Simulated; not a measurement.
Isolated molecules relaxed with PBE0-D4/def2-TZVP; ΔE leaves out vibrations. CCSD(T)/CBS adds triple-zeta CCSD(T) − MP2 to the extrapolated MP2 energy (def2 sets, frozen cores). DFT in def2-TZVPP. Scalar relativity is left out up to krypton. One conformer a species, not always the lowest.

`C[Si](C)(C)[O][Cu]` + tert-butanol → `CC(C)(C)[O][Cu]` + trimethylsilanol  (ligand exchange at a Cu–O bond)

`C[Si](C)(C)[O][Cu]`:

Cartesian coordinates in Å:
```
C 1.358 -0.499 -0.988
Si 0.073 -0.053 0.309
C 0.026 1.810 0.505
C -1.600 -0.645 -0.309
O 0.438 -0.694 1.759
Cu 0.620 -2.417 2.170
H 1.144 -0.021 -1.949
H 1.391 -1.579 -1.160
H 2.356 -0.181 -0.671
H -0.727 2.102 1.242
H -0.215 2.304 -0.441
H 0.993 2.187 0.847
H -2.385 -0.416 0.417
H -1.871 -0.170 -1.257
H -1.602 -1.728 -0.473
```

`CC(C)(C)O`:

Cartesian coordinates in Å:
```
C 0.981 -1.055 0.010
C -0.134 -0.035 0.199
C 0.430 1.303 0.639
C -0.947 0.117 -1.080
O -0.988 -0.449 1.265
H 1.537 -1.182 0.941
H 0.571 -2.027 -0.280
H 1.677 -0.741 -0.772
H 0.983 1.189 1.574
H -0.379 2.017 0.805
H 1.104 1.707 -0.119
H -0.326 0.475 -1.904
H -1.763 0.825 -0.925
H -1.377 -0.844 -1.381
H -1.369 -1.299 1.028
```

`CC(C)(C)[O][Cu]`:

Cartesian coordinates in Å:
```
C 0.087 -0.977 1.035
C 0.163 -0.043 -0.170
C -0.895 -0.446 -1.199
C -0.077 1.397 0.275
O 1.397 -0.166 -0.818
Cu 2.906 0.225 0.077
H 0.292 -2.003 0.723
H -0.893 -0.946 1.521
H 0.842 -0.688 1.776
H -0.831 0.211 -2.070
H -1.903 -0.381 -0.782
H -0.716 -1.470 -1.531
H 0.012 2.070 -0.581
H -1.063 1.532 0.727
H 0.679 1.687 1.016
```

`C[Si](C)(C)O`:

Cartesian coordinates in Å:
```
C -0.419 1.322 -1.103
Si 0.025 -0.242 -0.177
C 1.538 0.072 0.876
C -1.402 -0.827 0.865
O 0.310 -1.482 -1.242
H 0.405 1.658 -1.740
H -0.649 2.136 -0.410
H -1.293 1.165 -1.740
H 2.391 0.389 0.268
H 1.831 -0.830 1.420
H 1.348 0.860 1.610
H -1.678 -0.077 1.611
H -1.147 -1.750 1.391
H -2.280 -1.025 0.245
H 1.020 -1.368 -1.873
```

```
             level  ΔE (kcal/mol)  difference from CCSD(T)/CBS
            PBE-D4            2.1                         -3.6
           BLYP-D4            2.1                         -3.6
         r2SCAN-D4            3.0                         -2.7
        r2SCAN0-D4            4.8                         -0.9
          BHLYP-D4            6.3                          0.6
           ωB97X-V            5.7                          0.0
           ωB97M-V            5.4                         -0.3
           r2SCANh            3.8                         -1.9
           LC-ωPBE            5.9                          0.2
       HF/def2-SVP            8.7                          3.0
     HF/def2-TZVPP            8.5                          2.8
    MP2/def2-TZVPP            6.6                          0.9
SCS-MP2/def2-TZVPP            7.2                          1.5
   CCSD/def2-TZVPP            6.5                          0.8
CCSD(T)/def2-TZVPP            5.9                          0.2
    CCSD/CBS(def2)            6.4                          0.7
       CCSD(T)/CBS            5.7                            0
```

Largest T1 diagnostic among the species: 0.029, so the coupled-cluster value is less sure than usual.

Leaving LDA and LC-ωPBE aside and taking each functional with its dispersion term where it has one, the values, not all of them listed here, spread over 4.4 kcal/mol, from revPBE-D4 to BHLYP-D4. LDA lies −1.1 kcal/mol from PBE without D4. In def2-TZVPP, CCSD(T) changes the Hartree–Fock value by −2.6 kcal/mol (the triples alone add −0.6 kcal/mol) and MP2 by −2.0 kcal/mol.

CCSD(T)/CBS has its own doubt, a few kJ/mol, so smaller differences from it don't rank the levels.

Wall-clock times of runs on species here (15 atoms): BLYP-D4/def2-TZVPP single point (4 runs), 3.2 to 14 s each on 2 to 4 threads, plus one NVIDIA H100 GPU for 2 of the runs; PBE-D4/def2-TZVPP single point (4 runs), 3.5 to 17 s each on 2 to 4 threads, plus one NVIDIA H100 GPU for 2 of the runs; r2SCAN-D4/def2-TZVPP single point (4 runs), 4.1 to 17 s each on 2 to 4 threads, plus one NVIDIA H100 GPU for 2 of the runs; wB97X-V/def2-TZVPP single point (4 runs), 11 to 19 s each on 2 to 4 threads, plus one NVIDIA H100 GPU for 2 of the runs; wB97M-V/def2-TZVPP single point (4 runs), 14 to 30 s each on 2 to 4 threads, plus one NVIDIA H100 GPU for 2 of the runs; CCSD(T)/def2-TZVPP single point (2 runs), 6.5 s to 17 min each on 2 to 4 threads, plus one NVIDIA H100 GPU for one of the runs. They ran on AMD EPYC 7R13 or Arm Neoverse V1 (where recorded). Some hosts and some GPUs were shared, so the times are rough. The program was a development build.
